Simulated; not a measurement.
**BN: stacking energies as a chain of layer couplings**

These are results of DFT PBEsol, scalar-relativistic, plane waves, PAW, not measurements.

Cutoff 420 eV, Γ-centred meshes of like density (12×12×4 for the 6-atom cell), Gaussian smearing of 0.02 eV, energies at zero smearing and 0 K, each start's symmetry kept, no spin polarisation.

Close-packed stackings of BN (double layers of a tetrahedral net) were relaxed in cell and atoms. Energies are per layer, over the stacking AB. Give each step between layers a spin, σ = +1 for A→B, B→C, C→A and −1 for the reverse, and write the energy per layer as E = E₀ − J₁⟨σᵢσᵢ₊₁⟩ − J₂⟨σᵢσᵢ₊₂⟩.

```csv
stacking,⟨σᵢσᵢ₊₁⟩,⟨σᵢσᵢ₊₂⟩,E − E(AB) (meV/layer)
AB,-1,1,0
ABC,1,1,-33.8
ABACBC,0.333,-0.333,-25.0
ABACB,0.2,0.2,-21.6
```

Question: Fit J₁ and J₂, and predict the energy of ABCB.

Answer: Over AB the model reads ΔE = −J₁(⟨σᵢσᵢ₊₁⟩ + 1) − J₂(⟨σᵢσᵢ₊₂⟩ − 1). Least squares on the 3 rows under AB gives J₁ = 16.90 and J₂ = -1.79 meV, with a residual of 0.06 meV rms. For ABCB the averages are 0 and -1, so ΔE = -20.5 meV a layer; the calculation gives -20.3. The two couplings carry this family well.

Question: Which of AB, ABC, ABAC and ABCACB does the model put lowest, and what do isolated faults cost in ABC stacking?

Answer: Over AB the four lie at 0, −2J₁, −J₁ + 2J₂ and (4/3)(J₂ − J₁): AB 0.0, ABC -33.8, ABAC -20.5, ABCACB -24.9 meV a layer, so ABC is lowest. A fault turns some spins; counting the pairs that change sign and dividing by the area of a layer's cell, (√3/2)a² = 5.62 Å² with the cells' mean a = 2.547 Å (1 meV/Å² = 16.02 mJ/m²): intrinsic stacking fault 4(J₁ + J₂) = 60.4 meV, 172 mJ/m²; extrinsic fault 4(J₁ + 2J₂) = 53.2 meV, 152 mJ/m²; twin boundary 2(J₁ + 2J₂) = 26.6 meV, 76 mJ/m². These are model values: no fault cell was computed here.

Cost: 4 runs of about 2.8 core-minutes in all, on Arm Neoverse V2 (shared hosts).

Cubic stacking wins in this tetrahedral family, and the energy falls steadily as the share of hexagonal layers shrinks, in line with the known preference of dense BN for zinc blende over wurtzite. Each hexagonal layer brings bonds on either side of it into an eclipsed arrangement. In strongly ionic compounds the closer cation-anion contact across that arrangement can pay for the repulsion between bonds; in BN, with short and largely covalent bonds, the repulsion probably prevails.

The small negative J₂ adds a second effect: hexagonal layers cost more side by side than apart. This is why ABCB lies below the midpoint between AB and ABC, and why the model makes the extrinsic fault cheaper than the intrinsic one, although both contain two hexagonal layers. In the extrinsic fault a cubic layer separates them, so it costs the same as two twin boundaries.

The ordering doesn't settle whether cubic BN is the ground state, since the layered sp² forms, its close competitors, lie outside this family.
